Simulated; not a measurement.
**BeH₂ (P3_121) at 2 levels of theory**

One geometry, relaxed with PBE; plane waves with PAW potentials, scalar-relativistic. No spin polarisation. Gaps are the least over mesh and band path; pressure is positive in compression.

```cif
data_structure
_symmetry_space_group_name_H-M 'P 1'
_symmetry_Int_Tables_number 1
_cell_length_a 4.2123
_cell_length_b 4.2123
_cell_length_c 4.5767
_cell_angle_alpha 90.000
_cell_angle_beta 90.000
_cell_angle_gamma 120.000
_cell_volume 70.33
loop_
_atom_site_label
_atom_site_type_symbol
_atom_site_fract_x
_atom_site_fract_y
_atom_site_fract_z
_atom_site_occupancy
Be1 Be 0.00000 0.47356 0.16667 1
Be2 Be 0.52644 0.52644 0.50000 1
Be3 Be 0.47356 0.00000 0.83333 1
H1 H 0.88345 0.61473 0.40075 1
H2 H 0.26872 0.38527 0.26591 1
H3 H 0.73128 0.11655 0.06742 1
H4 H 0.11655 0.73128 0.93258 1
H5 H 0.38527 0.26872 0.73409 1
H6 H 0.61473 0.88345 0.59925 1
```

```
level  cutoff (eV)  k mesh  gap (eV)  pressure (GPa)
  PBE          420   6×6×6      5.85             0.0
```

What comes out on the same cell with PBEsol?

```json
{"level": "PBEsol", "cutoff (eV)": "420", "k mesh": "6×6×6", "gap (eV)": "5.58", "pressure (GPa)": "-0.8"}
```

It was reached by relaxing an invented guess, and it needn't be the stable form of this composition.

Wall-clock times with 9 atoms in the input, where recorded: PBE cell relaxation, 10 s; PBE single point, 1.8 min; PBEsol single point, 1.8 min. They ran on one thread of Intel Xeon Platinum 8488C (Sapphire Rapids). The times give a sense of scale, and aren't a controlled comparison. The hosts were shared with other jobs. The program was a development build.
